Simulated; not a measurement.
Computed with DFT PBE, scalar-relativistic, plane waves, PAW. All cells share a 420 eV cutoff and Γ-centred k meshes spaced about 0.3 Å⁻¹ or finer (0.25 for metals, 2π included). No spin polarisation.

Temperature and zero-point effects are left out.

Two relaxed structures of ZrSi₂:

A.

```xyz
6
Lattice="-2.0053 3.0384 4.0840 2.0053 -3.0384 4.0840 2.0053 3.0384 -4.0840" Properties=species:S:1:pos:R:3 pbc="T T T"
Zr    2.0053    1.5192   -0.6859
Zr    0.0000    1.5192    4.7699
Si    2.0053    0.3415    2.9058
Si    0.0000    2.6969    1.1783
Si    0.0000    0.3415    1.1783
Si    2.0053    2.6969    2.9058
```

B.

```xyz
3
Lattice="-1.6434 1.6434 4.5867 1.6434 -1.6434 4.5867 1.6434 1.6434 -4.5867" Properties=species:S:1:pos:R:3 pbc="T T T"
Zr    0.0000    0.0000    4.5867
Si    0.0000    0.0000    1.7417
Si    0.0000    0.0000    7.4318
```

Task: Which would you expect to be lower, and how large is the difference?

Result: A is lower, by 76 meV/atom. A has space group Imma (No. 74), 16.6 Å³/atom and no gap on its mesh; B has the MoSi2 (C11b) type, space group I4/mmm (No. 139), 16.5 Å³/atom and no gap. Counting Si atoms around Zr (those within 1.25 times the shortest such distance or 1.15 times the sum of covalent radii), A and B both have Zr 10. A holds Si–Si chains (shortest 2.36 Å); in B the shortest Si–Si distance is 2.57 Å, near bonding range too. Both come from trial cells of a structure search, whose lowest cell (Cmcm, 16.8 Å³/atom) lies 196 meV/atom below the lower of the two. The part of the Crystallography Open Database at hand lists ZrSi2 in space group No. 63, which no cell shown has.

Trial moments fell under 0.15 μB along the way in Imma and I4/mmm; another start might hold them. Cells relaxed within their symmetry can be saddle points. Some candidate types were left out of the draw beforehand, so a known form may be missing.

The preference for A probably originates in the silicon sublattice, since both structures give Zr the same number of Si neighbours at almost equal volume. The chains in A contain Si–Si contacts of 2.36 Å, essentially a normal covalent single bond, whereas the shortest contacts in B, at 2.57 Å, are stretched and weaker. Electron count probably also works against B: in MoSi2 the C11b arrangement benefits from a Fermi level near a pseudogap between bonding and antibonding metal d–Si p states, while Zr, from group 4, supplies fewer valence electrons and would leave some of the bonding states empty.

The 76 meV/atom therefore ranks two unfavourable arrangements and doesn't identify the ground state. The much lower Cmcm cell has the space group of the known C49 form of ZrSi2, in which zigzag Si chains coexist with nearly square Si nets. This suggests that the search found that form, although the space group alone doesn't prove it.

Wall time of the runs with 3 to 6 atoms in the input, where recorded: PBE single point (2 runs), 7.4 to 21 s each; PBE cell relaxation (3 runs), 49 s to 1.7 min each. They ran on one thread of Arm Neoverse V2. Launch command: `dft run input.yaml --threads 1 --pin off --max-ram 2560MiB --backend cpu --events-out ev --progress --plain --runs-dir out`. Each time covers all that its run computed. The hosts were shared with other jobs. The program was a development build.
